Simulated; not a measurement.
## Trial structures of SmO: starts and ends

The calculation used DFT PBE, scalar-relativistic, plane waves, PAW, and for the lanthanide a 4f-in-core norm-conserving potential. Settings: cutoff 690 eV, Γ-centred meshes spaced at most about 0.3 Å⁻¹, and about 0.25 Å⁻¹ or finer for metals (2π included), Gaussian smearing. No spin polarisation in the final relaxations.

Each guess was relaxed in cell and atoms at zero pressure, within the symmetry of its start. All energies are static (0 K, no zero-point motion). Coordination counts O atoms around Sm (those within 1.25 times the shortest such distance or 1.15 times the sum of covalent radii, 1.27 where that leaves under three).

| guess | made from | start group | V start (Å³/atom) | end group | V end (Å³/atom) | coordination at the end | gap on mesh (eV) | E over the lowest end (meV/atom) |
| --- | --- | --- | --- | --- | --- | --- | --- | --- |
| 1 | ZrAs type | Fm-3m | 18.3 | Fm-3m (rock salt) | 15.2 | Sm 6 | 0 | 0 |
| 2 | DyHg type | Pm-3m | 17.2 | Pm-3m (caesium chloride) | 14.1 | Sm 8 | 0 | 565 |
| 3 | random cell | P6/mmm | 22.3 | ? | ? | ? | ? | ? |
| 4 | SrCa type | P-6m2 | 24.4 | P-6m2 (tungsten carbide) | 15.6 | Sm 6 | 0 | 262 |

Guess 3 as it starts:

```xyz
2
Lattice="3.2004 0.0000 0.0000 -1.6002 2.7716 0.0000 0.0000 0.0000 5.0343" Properties=species:S:1:pos:R:3 pbc="T T T"
Sm    0.0000    0.0000    2.5171
O     0.0000    0.0000    0.0000
```

Problem. Predict the end of this guess and its energy over the lowest end.

Solution. It ends in space group P6/mmm (No. 191), with a = 4.256 Å, c = 4.282 Å, 33.6 Å³/atom and no gap. It lies 1.15 eV/atom over the lowest end, above guess 2 and so the highest of the set. Counting O atoms around Sm, this end has Sm 2 and the lowest (guess 1) has Sm 6.

```cif
data_structure
_symmetry_space_group_name_H-M 'P 1'
_symmetry_Int_Tables_number 1
_cell_length_a 4.2561
_cell_length_b 4.2561
_cell_length_c 4.2817
_cell_angle_alpha 90.000
_cell_angle_beta 90.000
_cell_angle_gamma 120.000
_cell_volume 67.17
loop_
_atom_site_label
_atom_site_type_symbol
_atom_site_fract_x
_atom_site_fract_y
_atom_site_fract_z
_atom_site_occupancy
Sm1 Sm 0.00000 0.00000 0.50000 1
O1 O 0.00000 0.00000 0.00000 1
```

The zero of energy is the elements' standard structures at the same level (O₂ as a molecule); no fitted shifts are applied.

Problem. Is the lowest end bound against the elements?

Solution. Yes: its formation energy is −2.74 eV/atom. A negative formation energy is needed for stability but isn't enough: competing phases decide.

In Fm-3m, P-6m2, Pm-3m, P6/mmm an odd number of valence electrons (the lanthanide is held trivalent, its 4f shell in the core) allows no gap without spin; another valence of the lanthanide, a larger cell or a magnetic state could open one. A magnetic state wasn't ruled out in cells without spin, among them P-6m2, Pm-3m, P6/mmm. Cells relaxed within their symmetry can be saddle points. The part of the Crystallography Open Database at hand lists SmO in space group No. 225; sharing a group (Fm-3m) doesn't make a cell the listed structure. Some candidate types were left out of the draw beforehand, so a known form may be missing.

The lanthanide is trivalent by construction, without f bands, f moments or other valences. The reference runs of the other elements, and any phases without the lanthanide, used 420 eV, which shifts energies against them by under 10 meV/atom. The lanthanide's reference is the lowest of its hcp, dhcp and fcc cells.

Run times: 4 of the runs behind this (PBE cell relaxation; inputs of 2 atoms) took 81 s to 5.3 min of wall time each, on one thread of AMD EPYC (Zen 3). Launch command: `dft run input.yaml --threads 1 --pin off --max-ram 2560MiB --backend cpu --events-out ev --progress --plain --runs-dir out`. The hosts were shared, so the times are rough. The program was a development build.
